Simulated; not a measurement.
A relaxed cell of AlIn₂Sb₃ is given with its symmetry left out. The cell was found from a structure generator's guess, not taken from experiment.

All numbers below come from an electronic-structure code, DFT PBE, scalar-relativistic, plane waves, PAW. Cutoff 420 eV, Γ-centred mesh, Gaussian smearing, no spin polarisation.

```
Al In Sb
1.0
     4.59166    0.00000    0.00000
    -2.29583    3.97649    0.00000
     0.00000    0.00000   11.26543
Al In Sb
1 2 3
Direct
  0.66667 0.33333 0.33371
  0.00000 0.00000 0.00457
  0.33333 0.66667 0.66078
  0.00000 0.00000 0.75081
  0.33333 0.66667 0.40551
  0.66667 0.33333 0.09463
```

Formation energies are uncorrected and refer to the elements' standard structures at the same level.

(1) Find its symmetry and describe it.

(2) How far does it lie from the elements in energy?

(3) Is it a metal?

Results:

(1) P3m1 (No. 156), with Al and In ordered on zinc blende sites. Conventional cell: a = 4.592 Å, c = 11.265 Å. Around Al lie 4 Sb at 2.69–2.77 Å; In on its first site has 4 Sb at 2.84–2.86 Å; In on its second site has 4 Sb at 2.84–2.88 Å; around Sb on its first site lie 4 In at 2.84–2.86 Å; 2 more sites not described.

(2) −0.13 eV/atom. Whether it is stable depends on the other phases of the system, which aren't compared here.

(3) There is no gap on the 12×12×4 mesh, but valence and conduction bands meet within 0.015 eV, so at this level it has a zero gap rather than a metal's Fermi surface.

The last run used a 12×12×4 mesh (in the run's order of axes) for its 6-atom cell and Gaussian smearing of 0.10 eV. These runs have no spin–orbit coupling, which can matter for Sb. The zero gap may come from the functional, which often closes small gaps. A structure relaxed within its symmetry needn't be a true minimum.

Wall-clock times with 6 atoms in the input, where recorded: PBE single point, 13 s; PBE cell relaxation (2 runs), 75 s to 5.5 min each. They ran on one thread of Intel Xeon Platinum 8259CL (Skylake/Cascade Lake). Launch command: `dft run input.yaml --threads 1 --pin off --max-ram 2560MiB --backend cpu --events-out ev --progress --plain --runs-dir out`. The times give a sense of scale, and aren't a controlled comparison. The hosts were shared with other jobs. The program was a development build.
